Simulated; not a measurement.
Structure: a free-standing 2H monolayer of TiTe2, at its r2SCAN minimum. The sheet's in-plane cell has a = 3.767 Å, b = 3.767 Å (γ = 120.0°), and its outermost atoms lie 3.52 Å apart along the normal. Around Ti lie 6 Te at 2.80 Å; around Te lie 3 Ti at 2.80 Å.

```
Ti Te
1.0
     3.76738    0.00000    0.00000
    -1.88369    3.26265    0.00000
     0.00000    0.00000   31.57399
Ti Te
1 2
Direct
  0.33333 0.66667 0.28504
  0.66667 0.33333 0.34085
  0.66667 0.33333 0.22924
```
Two periodic directions, a and b.

The questions ask for values computed with a plane-wave code on this geometry. The cell comes from a prototype generator: it can be a known phase or a hypothetical one. No magnetic order is allowed.

Q: What gap does r2SCAN give, and where are the band edges?

A: The r2SCAN gap is indirect, 0.56 eV (Γ to Γ–M (0.84 of the way from Γ)), below the direct gap of 0.94 eV at M.

Q: What does PBE+SOC give for the gap (12×12×1 mesh)?

A: PBE+SOC gives an indirect gap of 0.13 eV, from Γ to Γ–M (0.84 of the way from Γ); the least direct gap is 0.48 eV at M. Spin-orbit coupling itself accounts for -0.12 eV. The gap differs by -0.43 eV from r2SCAN's.

Q: What does HSE06 give for the gap (6×6×1 mesh)?

A: HSE06 gives an indirect gap of 1.06 eV, from Γ to M; the least direct gap is 1.38 eV at M. The gap differs by +0.50 eV from r2SCAN's.

Q: What does r2SCAN0 give for the gap (6×6×1 mesh)?

A: r2SCAN0 gives an indirect gap of 1.97 eV, from Γ to M; the least direct gap is 2.28 eV at M. The gap differs by +1.41 eV from r2SCAN's.

Only the levels marked +SOC include spin-orbit coupling.

Where an edge lies off the special points, it is a point of the mesh or the k point where a search put PBE's edge or least direct gap, reused for the other functionals, whose own edges may lie a little apart.

The meshes of the hybrids are coarse, so their gaps aren't converged to the digits shown.

Set aside, since their points miss a band edge that the other levels read or their mesh is too coarse: LC-ωPBE.

Run times: 7 timed runs behind this (inputs of 3 atoms) needed 4.5 to 68 s of wall time each (median 13 s), on 2 threads of AMD EPYC 7R13 (Zen 3), plus one NVIDIA H100 GPU for 5 of the runs. Among them: PBE relaxation, 7.6 s on one NVIDIA H100 GPU, with 2 threads; r2SCAN relaxation, 11 s on one NVIDIA H100 GPU, with 2 threads; PBE band structure, 13 s on 2 threads; r2SCAN single point, 20 s on 2 threads; HSE06 single point, 30 s on one NVIDIA H100 GPU, with 2 threads; r2SCAN0 single point, 68 s on one NVIDIA H100 GPU, with 2 threads. This isn't a like-for-like benchmark. The hosts were shared with other jobs. The program was a development build.
